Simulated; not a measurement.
Method: DFT PBE, scalar-relativistic, plane waves, PAW. All cells share a 420 eV cutoff and Γ-centred k meshes spaced at most about 0.3 Å⁻¹ (about 0.25 or finer for metals, 2π included). No spin polarisation.

All energies are static (0 K, no zero-point motion).

Compare these two cells of GaIr5, each relaxed at this level.

A.

```
Ga Ir
1.0
     2.76616    0.00000    0.00000
    -1.38308    2.39557    0.00000
     0.00000    0.00000   13.11226
Ga Ir
1 5
Direct
  0.00000 0.00000 0.00000
  0.33333 0.66667 0.16022
  0.66667 0.33333 0.33151
  0.66667 0.33333 0.83978
  0.33333 0.66667 0.66849
  0.00000 0.00000 0.50000
```

B.

```
Ga Ir
1.0
     4.77411    0.00000    0.00000
    -2.38705    4.13450    0.00000
     0.00000    0.00000    4.42963
Ga Ir
1 5
Direct
  0.00000 0.00000 0.00000
  0.66667 0.33333 0.00000
  0.34011 0.00000 0.50000
  0.33333 0.66667 0.00000
  0.65989 0.65989 0.50000
  0.00000 0.34011 0.50000
```

**Question.** Which would you expect to be lower, and how large is the difference?

**Answer.** A is lower, by 50 meV/atom. A has Ga and Ir ordered on fcc sites, space group P-3m1 (No. 164), 14.5 Å³/atom and no gap on its mesh; B has Ga and Ir ordered on hcp sites, space group P-62m (No. 189), 14.6 Å³/atom and no gap. In A, around Ga lie 6 Ir at 2.64 Å and 6 Ga at 2.77 Å; around Ir on a site of symmetry 3m lie 3 Ga at 2.64 Å and 9 Ir at 2.76–2.77 Å; Ir on a second site of symmetry 3m is surrounded by 12 Ir at 2.73–2.77 Å; 1 more site not described. In B, Ga has 12 Ir at 2.75–2.76 Å; Ir on a site of symmetry -6 has 9 Ir at 2.72–2.76 Å and 3 Ga at 2.76 Å; Ir on a site of symmetry m2m has 10 Ir at 2.72–2.81 Å and 2 Ga at 2.75 Å. Both come from invented guesses.

Spin–orbit coupling, which can matter for Ir, is left out. Cells relaxed within their symmetry can be saddle points.
